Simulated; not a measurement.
Calculated field gradients at the nuclei for Ti2O3 under strain

The cell is an entry of the Crystallography Open Database (COD), relaxed with PBE at fixed cell and then changed (z stretched by 3 %, ions relaxed).

```yaml
crystal:
  lattice:
    - [2.57450, 1.48639, 4.68375]
    - [-2.57450, 1.48639, 4.68375]
    - [0.00000, -2.97278, 4.68375]
  atoms:
    - { symbol: Ti, position: [0.84527, 0.84527, 0.84527] }
    - { symbol: Ti, position: [0.65473, 0.65473, 0.65473] }
    - { symbol: Ti, position: [0.15473, 0.15473, 0.15473] }
    - { symbol: Ti, position: [0.34527, 0.34527, 0.34527] }
    - { symbol: O, position: [0.06114, 0.43886, 0.75000] }
    - { symbol: O, position: [0.75000, 0.06114, 0.43886] }
    - { symbol: O, position: [0.43886, 0.75000, 0.06114] }
    - { symbol: O, position: [0.93886, 0.56114, 0.25000] }
    - { symbol: O, position: [0.25000, 0.93886, 0.56114] }
    - { symbol: O, position: [0.56114, 0.25000, 0.93886] }
```

Atoms are numbered from 1 in the order listed; like atoms form one site, named after its first atom.

Computed with an electronic-structure code: DFT, PBE, plane waves and PAW, scalar-relativistic, collinear spin, 420 eV cutoff, Γ-centred 9×9×9 k-points, Fermi–Dirac smearing 0.05 eV. Start moments as typed (μB): 1 on each Ti, none on the rest.

Conventions: |V_zz| ≥ |V_yy| ≥ |V_xx|, η = (V_xx − V_yy)/V_zz, C_Q = eQV_zz/h.

47Ti: I = 5/2, Q = 302.0 mb; O-17: I = 5/2, Q = -25.58 mb. Nuclear quadrupole moments: year-2017 set (Pyykkö).

Task: Give the quadrupolar parameters of the distinct sites.

Result: 

| site | atoms (order as listed) | first shell | V_zz (10²¹ V/m²) | η | C_Q (MHz) |
| --- | --- | --- | --- | --- | --- |
| Ti | 1, 2, 3, 4 | 6 O at 2.04–2.09 Å | -2.13 | 0.00 | -15.6 |
| O | 5, 6, 7, 8, 9, 10 | 4 Ti at 2.04–2.09 Å | -2.89 | 0.15 | 1.79 |

An axis of threefold or higher order runs through Ti, so V_zz lies along it and η is zero.

The run finds no gap above 0.1 eV (a metal, or nearly one), so the gradients can move by 10 % or more with the k-mesh. Semilocal functionals can leave a metal where correlation in the d or f shell opens a gap in the real compound, and that would change the values at and beside Ti. The start moments die out, and the run ends without spin.

The relaxation (4 steps) took 61 s of wall time (3.9 min of CPU time) and 1.2 GiB at its peak, on 4 threads of Intel Xeon Platinum 8259CL CPU @ 2.50GHz (Skylake/Cascade Lake) (x86_64; 16 cores open to the job, memory cap 8.0 GiB, no GPU), a shared host with a load of 0.4 a core.
